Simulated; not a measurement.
Input

```yaml
crystal:
  lattice:
    - [-2.2287966063, 2.2287966063, 2.2287966063]
    - [2.2287966063, -2.2287966063, 2.2287966063]
    - [2.2287966063, 2.2287966063, -2.2287966063]
  atoms:
    - { symbol: Eu, position: [0.0, 0.0, 0.0], spin: 7.001 }
hamiltonian:
  xc: blyp
  pseudopotentials:
    kind: paw
    paw:
      Eu: "pseudopotentials/Eu.paw"
basis:
  ecutwfc: 420
  fft_grid_basis: typed
kpoints:
  mp_grid: { grid: [13, 13, 13], shift: [0, 0, 0] }
magnetization:
  spin_polarized: true
scf:
  occupations: { method: fermi_dirac, width: 0.05 }
```

Terminal output

```
Engine: dft, x86_64-unknown-linux-gnu
Pseudopotentials: kind: paw
Pseudopotential: Eu, paw, valence charge 17, recommended cutoff 420 eV (normal) 
Functional definition: BLYP
  parameter beta = 0.0042
  parameter a = 0.04918
  parameter b = 0.132
  parameter c = 0.2533
  parameter d = 0.349
  exchange = b88_x(beta = beta)
  correlation = lyp_c(a = a, b = b, c = c, d = d)
Crystal: 1 atoms, lattice volume = 44.286 Å³
Basis set: ecut = 420 eV, 887 PW (Γ), exchange–correlation on 54×54×54 points (8 copies of the dense FFT grid, shifted against one another)
Bands: 17, of which v1, the nominal top of the filled ones, is band 9 counted from 1 (8 counted from 0)
Symmetry: 48 space group operations
Space group: Im-3m (ITA 229), of the structure as read, at distance tolerance 3.5e-5 Å
Magnetic group: BNS 229.140 (UNI 1642), of the structure as read, at distance tolerance 3.5e-5 Å
k-points: 84 of 2197
Non-local potential: Eu, projectors of the file, l = 0: 3, l = 1: 2, l = 2: 2, l = 3: 3
PAW form: soft (Blöchl's): semilocal exchange-correlation on the pseudo side does not see the compensation charge
PAW frozen core: Eu, regenerated for the run's functional, and the local potential with it (the file was generated under x = pbe(κ = 0.804, μ = 0.2195149727645171), c = pbe(β = 0.06672455060314922))
PAW one-centre angular grid: Eu, 590 points (default); XC on 64 Gauss nodes
Initial density: superposition of atomic densities (chi_scale 0.1, normalization cell)
Starting moments: Σ|m| = 7.001 μB on 1 of 1 site
Initial wavefunctions: pseudopotential atomic-orbital guess
Functional: x = b88, c = lyp
iter 1 solved again at ethr=1.97e-3 eV; its pass at ethr=3.10e-3 eV (dr2=3.35e-1 eV) is discarded
SCF iter   1: F=—  HF=-8786.356707 eV  |F-HF|=—  |Δ(HF+E_count)|=         —  Δρ=4.62e-2 (↑4.62e-2 ↓1.84e-2)  dr2=3.40e-1  dr2_m=4.01e-1  M=7.097 μB ∫|m|=7.097 μB  β_m=0.30  ethr=1.97e-3  ⟨swp⟩=1.0  Hψ=16718  notcnv=0
Mixer restart at iter 1: flushing history
spin=Collinear: Kerker preconditioning applied to the charge; magnetization (m = ρ↑ − ρ↓) channel mixes plain (no charge-response kernel on spin).
SCF iter   2: F=—  HF=-8786.666450 eV  |F-HF|=—  |Δ(HF+E_count)|=   3.10e-1  Δρ=2.89e-2 (↑2.89e-2 ↓1.29e-2)  dr2=1.18e-1  dr2_m=1.69e-1  M=7.075 μB ∫|m|=7.075 μB  β_m=0.47  ethr=1.97e-3  ⟨swp⟩=3.2  Hψ=5853  notcnv=0
SCF iter   3: F=—  HF=-8787.086478 eV  |F-HF|=—  |Δ(HF+E_count)|=   4.20e-1  Δρ=1.64e-2 (↑1.64e-2 ↓3.88e-3)  dr2=7.44e-2  dr2_m=3.84e-2  M=7.091 μB ∫|m|=7.091 μB  β_m=0.71  ethr=6.92e-4  ⟨swp⟩=2.8  Hψ=6911  notcnv=0
SCF iter   4: F=—  HF=-8787.371234 eV  |F-HF|=—  |Δ(HF+E_count)|=   2.85e-1  Δρ=5.02e-3 (↑5.02e-3 ↓3.02e-3)  dr2=3.05e-2  dr2_m=1.72e-3  M=7.156 μB ∫|m|=7.156 μB  β_m=0.86  ethr=4.38e-4  ⟨swp⟩=3.3  Hψ=7704  notcnv=0  defer=3
SCF iter   5: F=—  HF=-8787.398558 eV  |F-HF|=—  |Δ(HF+E_count)|=   2.73e-2  Δρ=8.43e-4 (↑8.42e-4 ↓8.43e-4)  dr2=1.51e-3  dr2_m=3.82e-5  M=7.191 μB ∫|m|=7.191 μB  β_m=0.93  ethr=1.79e-4  ⟨swp⟩=3.1  Hψ=7478  notcnv=0  defer=7
SCF iter   6: F=—  HF=-8787.399643 eV  |F-HF|=—  |Δ(HF+E_count)|=   1.09e-3  Δρ=5.54e-4 (↑5.54e-4 ↓2.91e-4)  dr2=4.15e-4  dr2_m=2.74e-5  M=7.183 μB ∫|m|=7.183 μB  β_m=0.96  ethr=8.90e-6  ⟨swp⟩=2.0  Hψ=5380  notcnv=0  defer=7
SCF iter   7: F=—  HF=-8787.399691 eV  |F-HF|=—  |Δ(HF+E_count)|=   4.72e-5  Δρ=7.53e-5 (↑7.53e-5 ↓5.56e-5)  dr2=7.35e-6  dr2_m=5.39e-7  M=7.184 μB ∫|m|=7.184 μB  β_m=0.98  ethr=2.44e-6  ⟨swp⟩=2.1  Hψ=4891  notcnv=0  defer=7
SCF iter   8: F=—  HF=-8787.403741 eV  |F-HF|=—  |Δ(HF+E_count)|=   4.05e-3  Δρ=4.54e-5 (↑4.54e-5 ↓1.45e-5)  dr2=8.86e-7  dr2_m=2.64e-7  M=7.185 μB ∫|m|=7.185 μB  β_m=0.99  ethr=4.32e-8  ⟨swp⟩=2.1  Hψ=4381  notcnv=0  defer=7
SCF iter   9: F=—  HF=-8787.403745 eV  |F-HF|=—  |Δ(HF+E_count)|=   3.82e-6  Δρ=1.80e-5 (↑1.80e-5 ↓3.73e-6)  dr2=1.43e-7  dr2_m=2.91e-8  M=7.185 μB ∫|m|=7.185 μB  β_m=1.00  ethr=5.21e-9  ⟨swp⟩=2.0  Hψ=4354  notcnv=0  defer=7
SCF iter  10: F=—  HF=-8787.403745 eV  |F-HF|=—  |Δ(HF+E_count)|=   1.81e-7  Δρ=8.24e-6 (↑8.24e-6 ↓1.24e-6)  dr2=2.70e-8  dr2_m=7.47e-9  M=7.185 μB ∫|m|=7.185 μB  β_m=1.00  ethr=8.42e-10  ⟨swp⟩=2.1  Hψ=4377  notcnv=0  defer=7
SCF iter  11: F=-8787.403745 eV  HF=-8787.403746 eV  |F-HF|=4.93e-8  |Δ(HF+E_count)|=   5.00e-8  Δρ=1.15e-5 (↑1.15e-5 ↓8.45e-7)  dr2=5.19e-8  dr2_m=1.34e-8  M=7.185 μB ∫|m|=7.185 μB  ethr=1.59e-10  ⟨swp⟩=1.0  Hψ=7786  notcnv=0
SCF 1 converged in 11 iterations: F = -8787.403745 eV  dr2 = 5.19e-8
SCF converged after 11 iterations
Magnetization: 7.1846 μB (12.0923 up, 4.9077 down)
Absolute magnetization: 7.1846 μB (∫|ρ↑−ρ↓|, with the PAW one-centre terms)
Spin contamination: 0.0046 ħ² per cell (⟨S²⟩ above its minimum at these occupations)
Per-site moments (μB) at R_I (Å): [(6.99938397072339, 1.592410446762584)]
Free energy (F): -8787.403745 eV
Harris-Foulkes:  -8787.403746 eV  (|F-HF|=4.93e-8)
Internal energy: -8787.393412 eV  (E = F + TS)
E sigma→0 (E₀):  -8787.398579 eV
Entropy (-TS):   -0.010334 eV (-10.334 meV/atom)
Fermi energy:    9.057113 eV
--- Per-component energies (eV) ---
  E_band       = -48.001827
  E_kinetic    = 349.150558
  E_local      = -2200.911843  (includes V_loc(G=0)·N_el)
  E_nonlocal   = 474.808172
  E_hartree    = 873.848570
  E_xc         = -173.043480
  E_vxc        = -197.639798  (∫ρ·V_xc dr)
  E_paw        = -6412.644723  (= ΣΔE_a)
  E_vpaw       = -221.092937  (= ΣTr[D̂ρ^β])
  E_aug_tail   = 0.000000  (compensation charges beyond the density's cutoff)
  E_ewald      = -1698.748667
  E_core_change = 0.148002  (= ΣΔE_core)
  E_smearing   = -0.010334  (= −TS)
  E_closure    = 0.000000  (closes the sum)
  Σ components = -8787.403745   (vs F -8787.403745, Δ=0.00e0)
```

With an open f shell the SCF can settle in more than one state.

Run time: the run behind this took 2.2 s (wall time) on 4 threads (processor not recorded). The program was a development build.
